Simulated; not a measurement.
# Guessed and relaxed cells of Hf4N

The cell of Hf4N is invented: species swapped into a database cell of Mn4N (Pm-3m, No. 221), with Hf on the Mn sites. Lengths were set from tabulated atomic sizes, so they are only a guess.

start:

Space group Pm-3m (No. 221). a = 4.494 Å, b = 4.494 Å, c = 4.494 Å, α = 90.00°, β = 90.00°, γ = 90.00°
```json
{"atom": "Hf", "site": "1a", "symmetry": "m-3m", "x": "0.0000", "y": "0.0000", "z": "0.0000"}
{"atom": "Hf", "site": "3c", "symmetry": "4/mm.m", "x": "0.5000", "y": "0.5000", "z": "0.0000"}
{"atom": "N", "site": "1b", "symmetry": "m-3m", "x": "0.5000", "y": "0.5000", "z": "0.5000"}
```

The calculation used an electronic-structure code, DFT PBE, scalar-relativistic, plane waves, PAW. Cutoff 420 eV, Gaussian smearing, Γ-centred meshes. Cell and atoms relax first on a coarse mesh, the cell is then made exact in the group found at 0.06 to 0.08 Å, and last on a converged mesh; the steps can't lower the symmetry of their start. No spin polarisation.

end:

Space group Pm-3m (No. 221). a = 4.512 Å, b = 4.512 Å, c = 4.512 Å, α = 90.00°, β = 90.00°, γ = 90.00°
```tsv
atom	site	symmetry	x	y	z
Hf	1a	m-3m	0.0000	0.0000	0.0000
Hf	3c	4/mm.m	0.5000	0.5000	0.0000
N	1b	m-3m	0.5000	0.5000	0.5000
```

The symmetry stays Pm-3m (No. 221). The volume per atom grows by 1.2 %, from 18.2 to 18.4 Å³. The shortest distance goes from 2.25 Å (Hf–N) to 2.26 Å (Hf–N).

```yaml
Volume_per_atom: 18.37 Å³
Density: 13.16 g/cm³
Energy_over_the_elements: −0.68 eV/atom
Gap_on_the_8×8×8_mesh_of_the_5-atom_cell: 0 eV (a metal)
```

The zero of energy is the elements' standard structures at the same level (N₂ as a molecule); no fitted shifts are applied.

The last run used Gaussian smearing of 0.10 eV. These runs have no spin–orbit coupling, which can matter for Hf. The cell is a metal run without spin; a magnetic state may lie lower. Symmetry constrained the relaxation, so the result can be a saddle point. Another cell of the same search, in Cmce, lies 63 meV/atom lower, so this cell isn't the stable form at this level.

Time and hardware: 3 of the runs behind this (PBE cell relaxation; inputs of 5 to 10 atoms) took 4.3 s to 2.1 min of wall time each, on one thread of AMD EPYC 9R45 (Zen 5). Launch command: `dft run input.yaml --threads 1 --pin off --max-ram 2560MiB --backend cpu --events-out ev --progress --plain --runs-dir out`. The hosts were shared, and the program was a development build.
